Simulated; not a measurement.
Method: DFT PBE, scalar-relativistic, plane waves, PAW, and for the lanthanide a 4f-in-core norm-conserving potential. All cells share a 660 eV cutoff and Γ-centred k meshes spaced at most about 0.3 Å⁻¹ (about 0.25 or finer for metals, 2π included). No spin polarisation in the final relaxations.

These are static total energies at zero pressure. All come from trial cells, and lower structures may exist.

Task: These unrelaxed guesses for Nd2SiS are each relaxed within their symmetry. Order them by the energy at which they end, lowest first.
A.

```cif
data_structure
_symmetry_space_group_name_H-M 'P4/mmm'
_symmetry_Int_Tables_number 123
_cell_length_a 4.4304
_cell_length_b 4.4304
_cell_length_c 4.3238
_cell_angle_alpha 90.000
_cell_angle_beta 90.000
_cell_angle_gamma 90.000
_cell_volume 84.87
loop_
_atom_site_label
_atom_site_type_symbol
_atom_site_symmetry_multiplicity
_atom_site_Wyckoff_symbol
_atom_site_fract_x
_atom_site_fract_y
_atom_site_fract_z
_atom_site_occupancy
Nd1 Nd 2 e 0.50000 0.00000 0.50000 1
Si1 Si 1 c 0.50000 0.50000 0.00000 1
S1 S 1 a 0.00000 0.00000 0.00000 1
```

B.

```cif
data_structure
_symmetry_space_group_name_H-M 'P4/mmm'
_symmetry_Int_Tables_number 123
_cell_length_a 4.5664
_cell_length_b 4.5664
_cell_length_c 5.3413
_cell_angle_alpha 90.000
_cell_angle_beta 90.000
_cell_angle_gamma 90.000
_cell_volume 111.38
loop_
_atom_site_label
_atom_site_type_symbol
_atom_site_symmetry_multiplicity
_atom_site_Wyckoff_symbol
_atom_site_fract_x
_atom_site_fract_y
_atom_site_fract_z
_atom_site_occupancy
Nd1 Nd 1 c 0.50000 0.50000 0.00000 1
Nd2 Nd 1 d 0.50000 0.50000 0.50000 1
Si1 Si 1 b 0.00000 0.00000 0.50000 1
S1 S 1 a 0.00000 0.00000 0.00000 1
```

C.

```cif
data_structure
_symmetry_space_group_name_H-M 'P4/mmm'
_symmetry_Int_Tables_number 123
_cell_length_a 3.8875
_cell_length_b 3.8875
_cell_length_c 5.4926
_cell_angle_alpha 90.000
_cell_angle_beta 90.000
_cell_angle_gamma 90.000
_cell_volume 83.01
loop_
_atom_site_label
_atom_site_type_symbol
_atom_site_symmetry_multiplicity
_atom_site_Wyckoff_symbol
_atom_site_fract_x
_atom_site_fract_y
_atom_site_fract_z
_atom_site_occupancy
Nd1 Nd 1 b 0.00000 0.00000 0.50000 1
Nd2 Nd 1 c 0.50000 0.50000 0.00000 1
Si1 Si 1 a 0.00000 0.00000 0.00000 1
S1 S 1 d 0.50000 0.50000 0.50000 1
```

Result: C (ends in P4/mmm, 0 meV/atom), A (ends in P4/mmm, 0.37 eV/atom), B (ends in P4/mmm, 0.91 eV/atom).

Cells relaxed within their symmetry can be saddle points. Some candidate types were left out of the draw beforehand, so a known form may be missing.

The lanthanide is trivalent by construction, without f bands, f moments or other valences.

Run times: 3 of the runs behind this (PBE cell relaxation; inputs of 4 atoms) took 73 s to 2.4 min of wall time each, on one thread of Arm Neoverse V2. Launch command: `dft run input.yaml --threads 1 --pin off --max-ram 2560MiB --backend cpu --events-out ev --progress --plain --runs-dir out`. The hosts were shared, and the program was a development build.
